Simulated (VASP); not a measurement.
Crystal: Ga2SnSe.

```
CELL_PARAMETERS angstrom
3.52296 -1.88156 0.00000
3.52296 1.88156 0.00000
-0.46840 0.00000 6.73344
ATOMIC_POSITIONS crystal
Ga 0.64839 0.64839 0.19653
Ga 0.34069 0.34069 0.77820
Sn 0.00351 0.00351 0.97161
Se 0.33901 0.33901 0.40446
```

The cell was built by a generator and needn't be a form met in nature.

* Program: VASP 6.6.1
* Task: relaxation of cell and atoms
* Functional: PBE
* Potentials or basis: VASP PAW PBE potentials, release 64 (Ga_d, Sn_d, Se)
* Cutoff: 520 eV
* k mesh: 5 × 5 × 3
* Occupations: gaussian, width 0.15 eV
* Spin: no spin polarisation

At the start: pressure 10.8 GPa; volume 22.32 Å³/atom.

Task: How do energy, volume and symmetry change on relaxing?

Result: Over 17 steps the energy falls by 240.3 meV/atom and the volume is 25.17 Å³/atom (+12.8 %); space group Cm (No. 8, to 0.05 Å).

Step by step:
```tsv
step	energy change (eV)	largest force (eV/Å)	pressure (GPa)	volume (Å³)
1	0.0000	2.2154	10.79	89.27
2	-0.7197	0.6411	-2.77	109.91
3	-0.7421	0.8420	-1.22	105.53
4	-0.7425	0.7491	-1.75	106.01
5	-0.8274	0.5194	-1.02	103.57
6	-0.8721	0.2881	1.58	98.81
7	-0.8784	0.3068	1.08	100.13
8	-0.9385	0.1572	0.51	100.82
9	-0.9529	0.2370	0.44	101.20
10	-0.9535	0.2440	-0.15	101.29
11	-0.9535	0.1780	0.14	101.27
12	-0.9589	0.0712	0.33	101.54
13	-0.9595	0.1054	-0.14	101.70
14	-0.9595	0.1355	-0.04	101.65
15	-0.9596	0.1019	-0.29	101.68
16	-0.9613	0.0520	-0.38	100.91
17	-0.9612	0.0446	0.19	100.67
```

Final structure:
```
CELL_PARAMETERS angstrom
3.46746 -1.93599 0.12665
3.46746 1.93599 0.12665
-0.24446 0.00000 7.48947
ATOMIC_POSITIONS crystal
Ga 0.66429 0.66429 0.22795
Ga 0.33251 0.33251 0.74550
Sn 0.00247 0.00247 0.96471
Se 0.33233 0.33233 0.41265
```

Caveat: the k mesh is coarse (spacing up to 0.38 Å⁻¹), so the values aren't converged.

Time and hardware: the PBE cell relaxation behind this (4 atoms in its input) took 4.8 min of wall time on one MPI rank of Intel Xeon Platinum 8259CL (Skylake/Cascade Lake). Launch command: `mpirun -np 1 vasp_std > vasp.out`. The host was shared, so the time is rough.
